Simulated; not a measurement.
Relaxed sheet of BiSb (a trial structure of the honeycomb type):

```yaml
crystal:
  lattice:
    - [4.18065, 0.00000, 0.00000]
    - [-2.09032, 3.62055, 0.00000]
    - [0.00000, 0.00000, 28.00000]
  periodic: [true, true, false]
  atoms:
    - { symbol: Sb, position: [0.33333, 0.66667, 0.53033] }
    - { symbol: Bi, position: [0.66667, 0.33333, 0.46967] }
```

Method: DFT PBE+D3(BJ), scalar-relativistic, plane waves, PAW. Cutoff 420 eV; k points 9×9×1 on the computed 2-atom cell (Γ-centred); Gaussian smearing, width 0.02 eV; no spin polarisation. No periodic images along c.

Atoms relax at each strain; stress is positive in compression. Unstrained: gap 1.01 eV, thickness 1.698 Å.

**Question.** How does it respond to biaxial strain of -4, -2, +2, +4, +7 %?

**Answer.**
| strain (%) | ΔE (meV/cell) | σxx (N/m) | σyy (N/m) | gap | thickness (Å) |
| --- | --- | --- | --- | --- | --- |
| -4 | 59.0 | 1.71 | 1.71 | 0.46 eV | 1.765 |
| -2 | 13.9 | 0.78 | 0.78 | 0.74 eV | 1.731 |
| +2 | 13.4 | -0.68 | -0.68 | 0.97 eV | 1.666 |
| +4 | 51.1 | -1.24 | -1.24 | 0.91 eV | 1.635 |
| +7 | 147.1 | -1.93 | -1.93 | 0.64 eV | 1.589 |

Spin-orbit coupling is left out, which matters for the bands of heavy elements. An odd mesh misses points on the zone edge, so a gap read on it can be too wide. Gaps are read on the k points sampled, so a band crossing between them can be missed.

Wall-clock times with 2 atoms in the input, where recorded: PBE+D3(BJ) relaxation (5 runs), 91 s to 2.3 min each; PBE+D3(BJ) cell relaxation, 1.9 min. They ran on one thread (processor not recorded). The times give a sense of scale, and aren't a controlled comparison. The program was a development build.
